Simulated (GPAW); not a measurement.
The system is Mg.

```
CELL_PARAMETERS angstrom
0.00000 3.48350 3.48350
3.48350 0.00000 3.48350
3.48350 3.48350 0.00000
ATOMIC_POSITIONS crystal
Mg 0.00000 0.00000 0.00000
Mg 0.25000 0.25000 0.25000
Mg 0.75000 0.75000 0.75000
```

The cell was built by a generator and needn't be a form met in nature.

| Quantity | Value |
| --- | --- |
| Program | GPAW 26.7.0 |
| Task | relaxation of cell and atoms |
| Functional | LDA |
| Potentials or basis | the program's PAW data sets (release 1.2.1) made for this functional |
| Cutoff | 800 eV |
| Basis | pw |
| k mesh | 7 × 7 × 7 |
| Occupations | fermi-dirac, width 0.05 eV |
| Spin | no spin polarisation |

At the start: pressure -1.5 GPa; volume 28.18 Å³/atom.

Q: How do energy, volume and symmetry change on relaxing?

A: Over 4 steps the energy falls by 8.8 meV/atom and the volume is 26.46 Å³/atom (-6.1 %); space group Fm-3m (No. 225, to 0.05 Å).

Step by step:
| step | energy change (eV) | largest force (eV/Å) | pressure (GPa) | volume (Å³) |
| --- | --- | --- | --- | --- |
| 1 | 0.0000 | 0.0000 | -1.52 | 84.54 |
| 2 | -0.0030 | 0.0000 | -1.44 | 84.22 |
| 3 | -0.0263 | 0.0000 | 0.13 | 78.97 |
| 4 | -0.0264 | 0.0000 | -0.01 | 79.37 |

Final structure:
```cif
data_structure
_symmetry_space_group_name_H-M 'P 1'
_symmetry_Int_Tables_number 1
_cell_length_a 4.8238
_cell_length_b 4.8238
_cell_length_c 4.8238
_cell_angle_alpha 60.000
_cell_angle_beta 60.000
_cell_angle_gamma 60.000
_cell_volume 79.37
loop_
_atom_site_label
_atom_site_type_symbol
_atom_site_fract_x
_atom_site_fract_y
_atom_site_fract_z
_atom_site_occupancy
Mg1 Mg 0.00000 0.00000 0.00000 1
Mg2 Mg 0.25000 0.25000 0.25000 1
Mg3 Mg 0.75000 0.75000 0.75000 1
```

Caveat: the real-space grid changes only in steps as the cell moves.

The LDA cell relaxation behind this (3 atoms in its input) took 1.8 min on one thread of Arm Neoverse V2. The host was shared with other jobs, which can slow a run.
